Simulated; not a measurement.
Stability test of a KAg cell

These are results of DFT PBE, scalar-relativistic, plane waves, PAW, not measurements. Cutoff 420 eV; k points 14×14×14 on the computed 2-atom cell (Γ-centred); Gaussian smearing, width 0.10 eV; no spin polarisation.

The cell below (2 atoms, Pm-3m (No. 221)) is relaxed within its symmetry. It is a trial structure, and others of KAg can lie lower.

```xyz
2
Lattice="4.1243 0.0000 0.0000 0.0000 4.1243 0.0000 0.0000 0.0000 4.1243" Properties=species:S:1:pos:R:3 pbc="T T T"
K     0.0000    0.0000    0.0000
Ag    2.0622    2.0622    2.0622
```

For the test a repeat of it with 8 atoms was strained at random by about 1.5 %, the atoms were moved at random (σ = 0.15 Å), and all was relaxed without symmetry on a coarse k mesh with 0.1 eV smearing.

For metals, differences of a few meV/atom aren't resolved.

**Question.** Is the structure stable against such a distortion?

**Answer.** It doesn't return. The energy falls by 13 meV/atom on that mesh, the volume changes by -1.1 %, and the end has space group Cmmm (No. 65) at a loose tolerance. Relaxed again on a k mesh of 8×8×12, the new structure lies 12 meV/atom below the first. Space group Cmmm (No. 65), orthorhombic, a = 7.820 Å, b = 8.698 Å, c = 4.081 Å. K is coordinated by 8 Ag at 3.51–3.70 Å and 5 K at 3.81–4.08 Å; Ag has 1 Ag at 2.95 Å.

```
K Ag
1.0
     3.91008   -4.34888    0.00000
     3.91008    4.34888    0.00000
     0.00000    0.00000    4.08091
K Ag
2 2
Direct
  0.78092 0.21908 0.50000
  0.21908 0.78092 0.50000
  0.68884 0.68884 0.00000
  0.31116 0.31116 0.00000
```

Cost: 4 runs of about 8.3 core-minutes in all, on Intel Xeon 6975P-C (Granite Rapids) (shared hosts).